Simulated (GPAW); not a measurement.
The system is CuO.

```
CELL_PARAMETERS angstrom
2.55255 0.00000 0.00000
0.00000 2.55255 0.00000
0.00000 0.00000 2.55255
ATOMIC_POSITIONS crystal
Cu 0.00000 0.00000 0.00000
O 0.50000 0.50000 0.50000
```

Measurements of this composition are mostly on another form, of space group No. 15.

Base run:

* Program: GPAW 26.7.0
* Functional: OLYP
* Potentials or basis: PAW data sets generated in the run's folder for this functional
* Cutoff: 800 eV
* Basis: pw
* k mesh: 8 × 8 × 8
* Occupations: fermi-dirac, width 0.05 eV
* Spin: no spin polarisation

Its results: pressure 23.3 GPa.

Question: The run is repeated on the same cell with these changes: functional from OLYP to PBE. What comes out?

Answer: Pressure 22.3 GPa.

PBE binds more tightly than OLYP, so the same cell stands under less pressure.

Caveats: with this Cu data set, volumes or pressures lay over 1.5 % or 2 GPa off other programs in two to four cells of ten; so large a pressure means that the cell lies far from this level's equilibrium, or that cutoff or potentials fall short; an odd number of electrons without spin polarisation forces a metal; a magnetic or distorted state may lie lower; the run has no spin polarisation.

Wall time of the runs with 2 atoms in the input: OLYP band structure, 45 s; PBE band structure, 58 s. They ran on one thread of Intel Xeon Platinum 8259CL (Skylake/Cascade Lake). Each time covers all that its run computed. The hosts were shared with other jobs, which can slow a run.
